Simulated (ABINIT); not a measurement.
# CoP (Fm-3m) in ABINIT: further runs, part 2 of 2

ABINIT 10.8.3 (patched build).

### Step 4. Relaxation of cell and atoms, PBEsol+U, collinear spin, ferromagnetic start

File run.abi:

```
# Pseudopotentials
pp_dirpath "./"
pseudos "Co.GGA_PBE-dft.xml, P.GGA_PBE-dft.xml"

# Structure
acell 3*1.0 Angstrom
rprim
     0.0000000000     2.3107900000     2.3107900000
     2.3107900000     0.0000000000     2.3107900000
     2.3107900000     2.3107900000     0.0000000000
ntypat 2
znucl 27 15
natom 2
typat 1 2
chkprim 0
chksymtnons 0
tolsym 1.0e-6
xred
            1/2            1/2            1/2
            0.0            0.0            0.0

# Plane-wave basis
ecut 435.382180 eV
pawecutdg 32.0
pawxcdev 0
pawovlp -1
ecutsm 0.5

# k points
kptopt 1
ngkpt 8 8 8
nshiftk 1
shiftk 0.0 0.0 0.0

# Exchange and correlation
ixc -116133

# Bands and occupations
nband 16
occopt 3
tsmear 0.00183747

# Spin
nsppol 2
spinat
     0.0000000000     0.0000000000     2.0000000000
     0.0000000000     0.0000000000     0.0000000000

# DFT+U
usepawu 1
lpawu 2 -1
upawu 8.0 0.0 eV
jpawu 0.9 0.0 eV

# SCF cycle
nstep 80
tolvrs 1.0e-10

# Output
iomode 3
prteig 0
prtebands 0
prtwf 0
prtden 0

# Relaxation
ionmov 2
optcell 2
ntime 50
tolmxf 2.0e-5
dilatmx 1.08
```

Potentials or basis: unnamed-code PAW PBE default generated set, frozen core.

Run with:

```bash
$ abinit run.abi > log 2>&1
```

The run converged. Its results:

```yaml
Free_energy: -4158.3050 eV
Relaxed_volume: 13.74 Å³/atom
Relaxed_cell: a = 3.387 Å, b = 3.387 Å, c = 3.387 Å, α = 60.00°, β = 60.00°, γ = 60.00°
Space_group_after_relaxing_to_0.05_Å: Fm-3m (No. 225)
Energy_gained_by_relaxing: 44.9 meV/atom
Ionic_steps: 5
Pressure_after_relaxing: 0.0 GPa
Band_gap_on_the_k_mesh: none (metal or under the smearing width)
Net_moment: 1.04 μB per cell
Site_moments: Co +1.50; P -0.39 μB
```

The path:
| step | energy change (eV) | largest force (eV/Å) | pressure (GPa) | volume (Å³) |
| --- | --- | --- | --- | --- |
| 1 | 0.0000 | 0.0000 | 11.57 | 24.68 |
| 2 | -0.0508 | 0.0000 | 7.00 | 25.56 |
| 3 | -0.0884 | 0.0000 | 1.19 | 27.09 |
| 4 | -0.0898 | 0.0000 | 0.14 | 27.44 |
| 5 | -0.0899 | 0.0000 | 0.00 | 27.48 |

Final structure:
```yaml
crystal:
  lattice:
    - [0.00000, 2.39523, 2.39523]
    - [2.39523, 0.00000, 2.39523]
    - [2.39523, 2.39523, 0.00000]
  atoms:
    - { symbol: Co, position: [0.50000, 0.50000, 0.50000] }
    - { symbol: P, position: [0.00000, 0.00000, 0.00000] }
```

Caveat: Libxc's GGAs can fail where the two spin gradients oppose each other; the atomic spheres overlap; the PAW data sets were made with another functional, which shifts forces and pressure a little; a cell with one magnetic atom can't hold antiferromagnetic order, which such compounds often take; the U is typed as a test and isn't derived for this compound.

### Step 5. Single point, PBEsol+U, collinear spin, ferromagnetic start (cell relaxed)

File run.abi:

```
pp_dirpath "./"
pseudos "Co.GGA_PBE-dft.xml, P.GGA_PBE-dft.xml"

acell 3*1.0
rprim
     0.0000000000     4.5263301606     4.5263301606
     4.5263301606     0.0000000000     4.5263301606
     4.5263301606     4.5263301606     0.0000000000
ntypat 2
znucl 27 15
natom 2
typat 1 2
xcart
     4.5263301606     4.5263301606     4.5263301606
     0.0000000000     0.0000000000     0.0000000000
chkprim 0
chksymtnons 0
tolsym 1.0e-6

ecut 16.0
pawecutdg 32.0
pawxcdev 0
pawovlp 30

kptopt 1
ngkpt 8 8 8
nshiftk 1
shiftk 0.0 0.0 0.0

ixc -116133

nband 16
occopt 3
tsmear 0.05 eV

nsppol 2
spinat
     0.0000000000     0.0000000000     2.0000000000
     0.0000000000     0.0000000000     0.0000000000

usepawu 1
lpawu 2 -1
upawu 8.0 0.0 eV
jpawu 0.9 0.0 eV

nstep 100
tolvrs 1.0e-9

iomode 3
prtwf 0
prtden 0
prteig 0
prtebands 0
```

Potentials or basis: unnamed-code PAW PBE default generated set, frozen core.

Run with:

```bash
$ abinit run.abi > log 2>&1
```

run.abo:

```text
[... set-up lines left out ...]
 ETOT  1  -151.99792229255    -1.520E+02 7.508E+00 1.656E+02 2.160E-01 2.160E-01
 ETOT  2  -153.37409148400    -1.376E+00 4.735E-01 1.082E+03 1.740E+00 1.956E+00
 ETOT  3  -152.68811132281     6.860E-01 1.397E-01 1.509E+01 9.854E-01 9.708E-01
 ETOT  4  -152.79006985528    -1.020E-01 6.259E-02 6.540E+01 6.725E-01 1.643E+00
 ETOT  5  -152.76815087785     2.192E-02 8.310E-02 1.067E+01 1.987E-01 1.445E+00
 ETOT  6  -152.77388056113    -5.730E-03 7.857E-03 1.065E+01 4.097E-02 1.422E+00
 ETOT  7  -152.75813496159     1.575E-02 4.900E-03 1.381E+01 3.021E-01 1.724E+00
 ETOT  8  -152.76342977948    -5.295E-03 6.873E-03 1.221E+01 1.203E-01 1.844E+00
 ETOT  9  -152.76226269387     1.167E-03 1.904E-03 4.382E+00 1.574E-02 1.858E+00
 ETOT 10  -152.76600615527    -3.743E-03 3.358E-03 5.352E+00 3.742E-01 2.233E+00
[... 4 lines left out ...]
 ETOT 15  -152.76379025129    -6.990E-06 5.653E-04 3.630E-04 5.365E-02 1.963E+00
 ETOT 16  -152.76379331826    -3.067E-06 7.707E-04 4.805E-04 9.057E-04 1.964E+00
 ETOT 17  -152.76379417381    -8.555E-07 5.981E-04 1.273E-04 8.020E-03 1.972E+00
 ETOT 18  -152.76379436594    -1.921E-07 4.762E-04 3.250E-05 6.321E-04 1.971E+00
 ETOT 19  -152.76379437895    -1.301E-08 5.125E-04 1.478E-05 6.471E-04 1.971E+00
 ETOT 20  -152.76379437780     1.143E-09 3.672E-04 2.653E-06 4.148E-05 1.971E+00
 ETOT 21  -152.76379437613     1.678E-09 3.576E-04 7.116E-08 1.497E-04 1.971E+00
 ETOT 22  -152.76379437601     1.125E-10 2.454E-04 2.478E-08 3.295E-05 1.971E+00
 ETOT 23  -152.76379437601     6.963E-12 2.304E-04 3.659E-09 9.968E-06 1.971E+00
 ETOT 24  -152.76379437600     3.354E-12 1.531E-04 5.637E-11 8.592E-07 1.971E+00

 At SCF step   24       nres2   =  5.64E-11 < tolvrs=  1.00E-09 =>converged.

 Cartesian components of stress tensor (hartree/bohr^3)
  sigma(1 1)=  5.76109547E-04  sigma(3 2)=  0.00000000E+00
  sigma(2 2)=  5.76109547E-04  sigma(3 1)=  0.00000000E+00
  sigma(3 3)=  5.76109547E-04  sigma(2 1)=  0.00000000E+00

--- !ResultsGS
iteration_state: {dtset: 1, }
comment   : Summary of ground state results
lattice_vectors:
- [  0.0000000,   4.5263302,   4.5263302, ]
- [  4.5263302,   0.0000000,   4.5263302, ]
- [  4.5263302,   4.5263302,   0.0000000, ]
lattice_lengths: [   6.40120,    6.40120,    6.40120, ]
lattice_angles: [ 60.000,  60.000,  60.000, ] # degrees, (23, 13, 12)
lattice_volume:   1.8546787E+02
convergence: {deltae:  3.354E-12, res2:  5.637E-11, residm:  1.531E-04, diffor: null, }
etotal    :  -1.52763794E+02
entropy   :   0.00000000E+00
fermie    :   3.00398941E-01
cartesian_stress_tensor: # hartree/bohr^3
- [  5.76109547E-04,   0.00000000E+00,   0.00000000E+00, ]
- [  0.00000000E+00,   5.76109547E-04,   0.00000000E+00, ]
- [  0.00000000E+00,   0.00000000E+00,   5.76109547E-04, ]
[... 82 lines left out ...]
 prteigrs : prtvol=0 or 1, do not print more k-points.

 Eigenvalues (hartree) for nkpt=  29  k points, SPIN DOWN:
 kpt#   1, nband= 16, wtk=  0.00195, kpt=  0.0000  0.0000  0.0000 (reduced coord)
  -3.11459   -1.77292   -1.77292   -1.77292   -0.18872    0.24747    0.24747    0.25916
   0.25916    0.25916    0.35056    0.35056    0.35056    0.60009    0.67577    0.67577
      occupation numbers for kpt#   1
   1.00000    1.00000    1.00000    1.00000    1.00000    1.00000    1.00000    1.00000
   1.00000    1.00000    0.00000    0.00000    0.00000    0.00000    0.00000    0.00000
 prteigrs : prtvol=0 or 1, do not print more k-points.

--- !EnergyTerms
iteration_state     : {dtset: 1, }
comment             : Components of total free energy in Hartree
kinetic             :  1.92342525642194E+01
hartree             :  5.84326697427363E+01
xc                  : -7.98924088286343E+00
Ewald energy        : -8.97471695635436E+01
psp_core            :  3.53125206787628E+00
local_psp           : -1.40900247504972E+02
PAW spherical_terms :  4.67536625651041E+00
internal            : -1.52763117320036E+02
'-kT*entropy'       : -6.76880476298830E-04
total_energy        : -1.52763794200513E+02
total_energy_eV     : -4.15691460839171E+03
...

--- !EnergyTermsDC
iteration_state     : {dtset: 1, }
comment             : '"Double-counting" decomposition of free energy'
band_energy         : -1.54013155082700E+01
Ewald energy        : -8.97471695635436E+01
psp_core            :  3.53125206787628E+00
xc_dc               : -5.67394838839235E+01
PAW spherical_terms :  5.59359939233417E+00
internal            : -1.52763117495527E+02
'-kT*entropy'       : -6.76880476298830E-04
total_energy_dc     : -1.52763794376003E+02
total_energy_dc_eV  : -4.15691461316703E+03
...

--- !EnergyTermsWithPAWCore
iteration_state     : {dtset: 1, }
comment             : 'Components of total free energy, including PAW core contributions'
Total energy        : -1.72180512396365E+03
Total energy DC     : -1.72180512413914E+03
Total energy (eV)   : -4.68527042684840E+04
Total energy DC (eV): -4.68527042732593E+04
...

 Cartesian components of stress tensor (hartree/bohr^3)
  sigma(1 1)=  5.76109547E-04  sigma(3 2)=  0.00000000E+00
  sigma(2 2)=  5.76109547E-04  sigma(3 1)=  0.00000000E+00
  sigma(3 3)=  5.76109547E-04  sigma(2 1)=  0.00000000E+00

-Cartesian components of stress tensor (GPa)         [Pressure= -1.6950E+01 GPa]
- sigma(1 1)=  1.69497281E+01  sigma(3 2)=  0.00000000E+00
- sigma(2 2)=  1.69497281E+01  sigma(3 1)=  0.00000000E+00
- sigma(3 3)=  1.69497281E+01  sigma(2 1)=  0.00000000E+00

== END DATASET(S) ==============================================================
================================================================================

 -outvars: echo values of variables after computation  --------
            acell      1.0000000000E+00  1.0000000000E+00  1.0000000000E+00 Bohr
           etotal     -1.5276379438E+02
            fcart     -0.0000000000E+00 -0.0000000000E+00 -0.0000000000E+00
                      -0.0000000000E+00 -0.0000000000E+00 -0.0000000000E+00
            rprim      0.0000000000E+00  4.5263301606E+00  4.5263301606E+00
                       4.5263301606E+00  0.0000000000E+00  4.5263301606E+00
                       4.5263301606E+00  4.5263301606E+00  0.0000000000E+00
           strten      5.7610954694E-04  5.7610954694E-04  5.7610954694E-04
                       0.0000000000E+00  0.0000000000E+00  0.0000000000E+00
           xangst      2.3952307684E+00  2.3952307684E+00  2.3952307684E+00
                       0.0000000000E+00  0.0000000000E+00  0.0000000000E+00
             xred      5.0000000000E-01  5.0000000000E-01  5.0000000000E-01
                       0.0000000000E+00  0.0000000000E+00  0.0000000000E+00
 Calculation completed.
```

What came out:

| Quantity | Value |
| --- | --- |
| Free energy | -4156.9146 eV |
| Pressure | -16.9 GPa |
| Band gap on the k mesh | none (metal or under the smearing width) |
| Net moment | 1.96 μB per cell |
| Site moments | Co +1.97; P +0.03 μB |

Eigenvalues of the final occupation matrices:
```tsv
site	spin	trace	eigenvalues
atom 1	1	4.81	0.94 0.94 0.98 0.98 0.98
atom 1	2	2.92	0.57 0.57 0.57 0.61 0.61
```

Caveat: Libxc's GGAs can fail where the two spin gradients oppose each other; the PAW data sets were made with another functional, which shifts forces and pressure a little; a cell with one magnetic atom can't hold antiferromagnetic order, which such compounds often take; the U is typed as a test and isn't derived for this compound; the atomic spheres overlap.
